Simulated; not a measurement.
Elements on the sites of an ideal hcp lattice, at a guessed lattice constant:

```xyz
16
Lattice="2.8930 -5.0108 0.0000 2.8930 5.0108 0.0000 0.0000 0.0000 9.2576" Properties=species:S:1:pos:R:3 pbc="T T T"
Hf    2.8930   -3.3405    1.1572
Hf    2.8930    1.6703    5.7860
Hf    4.3395   -0.8351    5.7860
Hf    1.4465    0.8351    8.1004
Ir    1.4465   -0.8351    1.1572
Ir    1.4465   -0.8351    5.7860
Ir    2.8930   -3.3405    5.7860
Ir    2.8930   -1.6703    3.4716
Ir    2.8930   -1.6703    8.1004
Ir    1.4465    0.8351    3.4716
Ir    4.3395    0.8351    3.4716
Ir    2.8930    3.3405    8.1004
Pt    2.8930    1.6703    1.1572
Pt    4.3395   -0.8351    1.1572
Pt    4.3395    0.8351    8.1004
Pt    2.8930    3.3405    3.4716
```

Cell and atoms were relaxed without symmetry on coarser meshes and computed once more. All numbers below come from DFT PBEsol, scalar-relativistic, plane waves, PAW.

Plane waves to 420 eV, a k mesh through Γ of 7×7×4 on the computed 16-atom cell and Gaussian smearing (0.10 eV); no spin polarisation.

The relaxation ran on 3×3×2 (shifted) and then 4×4×3 k points with a smearing of 0.1 eV, from sites shaken by 0.02 Å.

Task: What does the relaxation give?

Result: A volume of 15.46 Å³/atom and no gap on the mesh. It lies 0.65 eV/atom below the elements' standard states (static lattices, no corrections for gases). The atoms leave their sites by 0.46 Å (root mean square) and 0.63 Å at most, and the cell stretches by up to 9.8 % at fixed volume.

```
CELL_PARAMETERS angstrom
2.81074 -4.86060 -0.44212
2.77652 4.84184 0.01790
-0.67810 0.42390 9.20035
ATOMIC_POSITIONS crystal
Hf 0.70462 0.10477 0.12179
Hf 0.37759 0.69335 0.61224
Hf 0.88358 0.69712 0.62803
Hf 0.28503 0.37923 0.88630
Ir 0.21126 0.10721 0.12909
Ir 0.38476 0.19809 0.62359
Ir 0.87433 0.19852 0.61703
Ir 0.62376 0.31889 0.37891
Ir 0.78896 0.39099 0.86668
Ir 0.12727 0.31234 0.37863
Ir 0.62944 0.81653 0.37547
Ir 0.28689 0.88980 0.87415
Pt 0.20418 0.60389 0.12484
Pt 0.70928 0.60270 0.12531
Pt 0.78753 0.88804 0.87342
Pt 0.12629 0.81945 0.38256
```

The final mesh leaves forces up to 0.12 eV/Å and stresses up to 0.6 GPa: the relaxation ran on a coarser mesh, so the cell's shape, its bonds and its energy belong partly to that mesh.

Spin-orbit coupling is left out, which matters for the bands of heavy elements.

Cost: 2 runs of about 14 core-minutes in all (earlier runs that led there not counted), on Intel Xeon 6975P-C (Granite Rapids) (shared hosts).